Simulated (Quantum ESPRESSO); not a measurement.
Na4H under changes of volume

One of the cells (17.717 Å³/atom); the others are scaled copies at fixed shape and fractional positions:

```
Na H
1.0
    -3.29569    3.29569    2.03899
     3.29569   -3.29569    2.03899
     3.29569    3.29569   -2.03899
Na H
4 1
Cartesian
  1.9845 0.6558 2.0390
  -0.6558 1.9845 2.0390
  3.9515 1.3112 0.0000
  1.3112 2.6399 0.0000
  0.0000 0.0000 0.0000
```

The cell was built by a generator and needn't be a form met in nature.

| Quantity | Value |
| --- | --- |
| Program | Quantum ESPRESSO 7.5 |
| Functional | PBE |
| Dispersion | rVV10 |
| Potentials or basis | PseudoDojo 0.4.1 SR PBE standard |
| Cutoff | 1197 eV |
| Density cutoff | 4789 eV |
| k mesh | 4 × 4 × 4 |
| Occupations | cold, width 0.136 eV |
| Spin | no spin polarisation |

```tsv
volume (Å³/atom)	energy over the lowest point (meV/atom)	pressure (GPa)	largest force (eV/Å)
16.654	140.85	13.4	0.781
17.009	112.44	12.3	0.749
17.363	86.22	11.4	0.719
17.717	62.01	10.5	0.690
18.072	?	?	?
18.426	19.03	9.0	0.636
18.780	0.00	8.3	0.611
```

What does the run at 18.072 Å³/atom give?

Energy over the lowest point 39.66 meV/atom; pressure 9.7 GPa; largest force 0.662 eV/Å.

Worked out: A Birch-Murnaghan fit of order 3 (a polynomial in V^(-2/3)) to the other rows has no minimum within the range. It gives 39.62 meV/atom at 18.072 Å³/atom, against the run's 39.66, and -dE/dV = 9.7 GPa, against 9.7.

Energies are extrapolated to zero smearing.

Caveats: all runs use coarse meshes; rVV10's parameter b was fitted to another functional; pairwise dispersion overbinds metals, which lowers pressure and volume.

Run times: 7 timed runs behind this (inputs of 5 atoms) took 23 to 24 s of wall time each (median 24 s), on one thread of AMD EPYC 9R14 (Zen 4). Launch command: `OMP_NUM_THREADS=1 pw.x -in pw.in > pw.out`. The hosts were shared with other jobs.
